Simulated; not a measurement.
## Gd (hcp)

The computed numbers are results of r²SCAN, scalar-relativistic (collinear spin) in a plane-wave PAW code at 500 eV, 14×14×8 k-mesh, Gaussian smearing of 0.05 eV; PAW files: the program's generated set soft_2.

```
Gd
1.0
     3.63888    0.00000    0.00000
    -1.81944    3.15137    0.00000
     0.00000    0.00000    5.91265
Gd
2
Direct
  0.33333 0.66667 0.75000
  0.66667 0.33333 0.25000
```

The geometry is fixed. Moments are started on Gd in several ways. Signs follow the order of those atoms. q is the propagation vector of an order in a doubled cell, in units of this cell's reciprocal vectors; doubled cells take an equivalent mesh or are counted from a ferromagnetic run in the same cell, unless said otherwise. Energies count from the first row, the state in which the cell was relaxed.

The starts:
- ferromagnetic
- no spin polarisation
- antiferromagnetic in the cell, signs +-
- antiparallel, q = (0, 0, 1/2), signs ++--
- antiparallel, q = (0, 1/2, 0), signs ++--

(1) Which start ends lowest?

Answer:

(1) Lowest: ferromagnetic.

```csv
start,largest typed moment (μB),ΔE (meV/atom),gap on the mesh (eV),P (GPa),final spin moments (μB)
ferromagnetic,8.34*,0.0,metal,0.0,Gd 7.58
no spin polarisation,0.00,8041.8,metal,1.3,none
"antiferromagnetic in the cell, signs +-",7.00,63.3,metal,-0.2,"Gd 7.56, -7.56"
"antiparallel, q = (0, 0, 1/2), signs ++--",7.00,10.3,metal,0.2,"Gd 7.62, -7.62"
"antiparallel, q = (0, 1/2, 0), signs ++--",7.00,73.4,metal,0.0,"Gd 7.62, -7.62"
```

A star marks runs that didn't start from the typed moments alone: the program put its own moment for the open shell in their place.

The program noted a lower state or an instability beside: antiferromagnetic in the cell, signs +-; antiparallel, q = (0, 0, 1/2), signs ++--. The lower rows of the table may be what it saw.

The atoms aren't at rest in: antiparallel, q = (0, 0, 1/2), signs ++-- (forces up to 0.18 eV/Å), so relaxing would lower that row.

The cell was relaxed in the state of the first row, and its shape doesn't suit: antiferromagnetic in the cell, signs +- (uneven stress of 1.4 GPa).

The row without spin polarisation prices the pairing of the open shell's electrons, not a magnetic ordering energy.

Only orders that fit these small cells were tried, so the real crystal's order may be another.

Without a U the 4f levels of Gd lie too near the Fermi level, so their share of the states there, and what hangs on it, is overstated. No spin–orbit coupling, a notable omission for heavy elements. Site moments are of spin, integrated over atomic spheres.

The state of the open shells isn't shown to be the lowest.

Timing: 6 of the runs behind this (inputs of 2 to 4 atoms) needed 35 s to 2.7 min of wall time each (median 2.3 min), on 2 to 8 threads (processor not recorded). For example: r2SCAN fixed-volume relaxation (2 atoms), 2 min on 2 threads; r2SCAN single point (4 runs, 2 to 4 atoms), 35 s to 2.7 min each on 2 to 8 threads. The times give a sense of scale, and aren't a controlled comparison. The program was a development build.
